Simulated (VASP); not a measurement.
Write the native input for VASP 6.6.1 that does the following.

```
Task                   : band structure
Functional             : PBE
Potentials or basis    : VASP PAW PBE potentials, release 64 (Sn_d, F)
Cutoff                 : 520 eV
k mesh                 : 5 × 5 × 5
Occupations            : gaussian, width 0.03 eV
Spin                   : spin-orbit coupling, no magnetisation
Further INCAR settings : ALGO = Fast; EDIFF = 1e-07; NBANDS = 88
```

The structure of SnF3 lies in POSCAR:

```
SnF3
1.0
    2.9674390000      1.7132510000      5.1208400000
   -2.9674390000      1.7132510000      5.1208400000
    0.0000000000     -3.4265030000      5.1208400000
Sn F
2 6
Direct
    0.5000000000      0.5000000000      0.5000000000
    0.0000000000      0.0000000000      0.0000000000
    0.6359350000      0.2741480000      0.8173530000
    0.3640650000      0.7258520000      0.1826470000
    0.8173530000      0.6359350000      0.2741480000
    0.1826470000      0.3640650000      0.7258520000
    0.2741480000      0.8173530000      0.6359350000
    0.7258520000      0.1826470000      0.3640650000
```

The cell was built by a generator and needn't be a form met in nature.

These files were run (other wordings do the same):

INCAR

```
PREC = Accurate
ENCUT = 520
EDIFF = 1E-7
ISMEAR = 0
SIGMA = 0.03
LREAL = False
LASPH = True
NELM = 80
ALGO = Fast
ISIF = 2
LWAVE = False
LCHARG = False
MAGMOM = 0 0 0 0 0 0 0 0 0 0 0 0 0 0 0 0 0 0 0 0 0 0 0 0
LORBIT = 11
LSORBIT = True
GGA_COMPAT = False
GGA = PE
NBANDS = 88
KPAR = 8
```

KPOINTS

```
Automatic mesh
0
Gamma
  5 5 5
```

KPOINTS_OPT

```
path GLB1,BZGX,QFP1Z,LP
20
line-mode
reciprocal
 0.0000000000  0.0000000000  0.0000000000  G
 0.5000000000  0.0000000000  0.0000000000  L

 0.5000000000  0.0000000000  0.0000000000  L
 0.5000000000  0.2412889463 -0.2412889463  B1

 0.7587110537  0.5000000000  0.2412889463  B
 0.5000000000  0.5000000000  0.5000000000  Z

 0.5000000000  0.5000000000  0.5000000000  Z
 0.0000000000  0.0000000000  0.0000000000  G

 0.0000000000  0.0000000000  0.0000000000  G
 0.3706444731  0.0000000000 -0.3706444731  X

 0.6293555269  0.3706444731  0.0000000000  Q
 0.5000000000  0.5000000000  0.0000000000  F

 0.5000000000  0.5000000000  0.0000000000  F
 0.6293555269  0.6293555269  0.2412889463  P1

 0.6293555269  0.6293555269  0.2412889463  P1
 0.5000000000  0.5000000000  0.5000000000  Z

 0.5000000000  0.0000000000  0.0000000000  L
 0.7587110537  0.3706444731  0.3706444731  P
```

Potentials or basis: VASP PAW PBE potentials, release 64 (Sn_d, F).

Command:

```console
$ cat potpaw_PBE.64/Sn_d/POTCAR potpaw_PBE.64/F/POTCAR > POTCAR
$ mpirun -np 8 vasp_ncl > vasp.out
```

It gave:

```
Pressure                                              : 0.1 GPa
Valence electrons inside the program's atomic spheres : Sn 12.15, 11.83; F 6.08
```

Run time: 16 min on 8 MPI ranks on Intel(R) Xeon(R) Platinum 8488C (Sapphire Rapids) (shared host), peak memory 1.1 GiB a rank.
